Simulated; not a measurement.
# Relativistic treatment of CsH

```xyz
2
Lattice="0.0000 3.4998 3.4998 3.4998 0.0000 3.4998 3.4998 3.4998 0.0000" Properties=species:S:1:pos:R:3 pbc="T T T"
Cs    0.0000    0.0000    0.0000
H     1.7499    1.7499    1.7499
```

Atom numbers follow the list: Cs1, H2.

The cell was built from the zincblende type and relaxed in the same program, and has space group F-43m; it needn't be a known or the stable phase.

One fixed cell is solved with PBE by LAPW (all electrons) under different relativistic treatments. Pressure is positive in compression.

Settings: a Γ-centred 11×11×11 k mesh, Fermi–Dirac smearing of 0.05 eV, basis error target 0.5 meV/atom, no spin polarisation.

```
                 setting  P (GPa)  gap over the k mesh and a high-symmetry path (eV)  lowest level at Γ above −25 eV, from the valence-band top or, without a gap, the Fermi level (eV)
     scalar-relativistic     0.00                                               2.87                                                                                             -21.12
        non-relativistic        ?                                               2.81                                                                                                  ?
with spin–orbit coupling     0.00                                               2.82                                                                                             -21.14
```

Problem. What belongs in the row "non-relativistic", column "P (GPa)"?

Solution. 0.10.

Problem. What belongs in the row "non-relativistic", column "lowest level at Γ above −25 eV, from the valence-band top or, without a gap, the Fermi level (eV)"?

Solution. -19.05.

Time and hardware: 3 timed runs behind this (inputs of 2 atoms) took 9.2 to 49 s of wall time each, on one thread of Intel Xeon Platinum 8259CL (Skylake/Cascade Lake), where recorded. Launch command: `dft run input.yaml --threads 1 --pin off --max-ram 2048MiB --backend cpu --events-out ev --progress --plain --runs-dir out`. Some hosts were shared, so the times are rough. The program was a development build.
